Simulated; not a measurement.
What a trial cell of W2Cl3 relaxes into

Level of theory: DFT PBE, scalar-relativistic, plane waves, PAW. Cutoff 420 eV, Γ-centred k mesh, Gaussian smearing, no spin polarisation in the final step.

W2Cl3 was placed on the sites of a reported Mg3P2 cell (Pn-3m, No. 224), with W in place of P, Cl in place of Mg, at a guessed volume.

```
CELL_PARAMETERS angstrom
6.31435 0.00000 0.00000
0.00000 6.31435 0.00000
0.00000 0.00000 6.31435
ATOMIC_POSITIONS crystal
W 0.25000 0.25000 0.25000
W 0.25000 0.75000 0.75000
W 0.75000 0.75000 0.25000
W 0.75000 0.25000 0.75000
Cl 0.00000 0.50000 0.50000
Cl 0.00000 0.50000 0.00000
Cl 0.50000 0.00000 0.50000
Cl 0.00000 0.00000 0.50000
Cl 0.50000 0.00000 0.00000
Cl 0.50000 0.50000 0.00000
```

Cell and atoms relax at zero pressure; the relaxation can't lower the symmetry of the start. After a coarse first stage the cell is made exact in the group found at 0.06 Å.

Formation energies are uncorrected and refer to the elements' standard structures at the same level (Cl₂ as a molecule).

(1) What does it relax into?

(2) What are its volume, energy, density and gap?

## Answers

(1) It keeps Pn-3m (No. 224). Conventional cell: a = 5.734 Å. W has 6 Cl at 2.48 Å; Cl is coordinated by 4 W at 2.48 Å and 4 Cl at 2.87 Å.

```cif
data_structure
_symmetry_space_group_name_H-M 'Pn-3m:1'
_symmetry_Int_Tables_number 224
_cell_length_a 5.7337
_cell_length_b 5.7337
_cell_length_c 5.7337
_cell_angle_alpha 90.000
_cell_angle_beta 90.000
_cell_angle_gamma 90.000
_cell_volume 188.49
loop_
_atom_site_label
_atom_site_type_symbol
_atom_site_symmetry_multiplicity
_atom_site_Wyckoff_symbol
_atom_site_fract_x
_atom_site_fract_y
_atom_site_fract_z
_atom_site_occupancy
W1 W 4 b 0.25000 0.25000 0.25000 1
Cl1 Cl 6 d 0.00000 0.50000 0.50000 1
```

(2) The volume per atom is 18.85 Å³. The density is 8.35 g/cm³, the energy over the elements is 0.98 eV/atom and the gap on the 8×8×8 mesh is 0 eV (a metal).

The final run used a 8×8×8 mesh on its 10-atom cell and 0.10 eV smearing. For metals, differences of a few meV/atom aren't resolved. Spin–orbit coupling is left out. A structure relaxed within its symmetry needn't be a true minimum.

Cost: 3 runs of about 5.9 core-minutes in all, on Arm Neoverse V1 (shared hosts).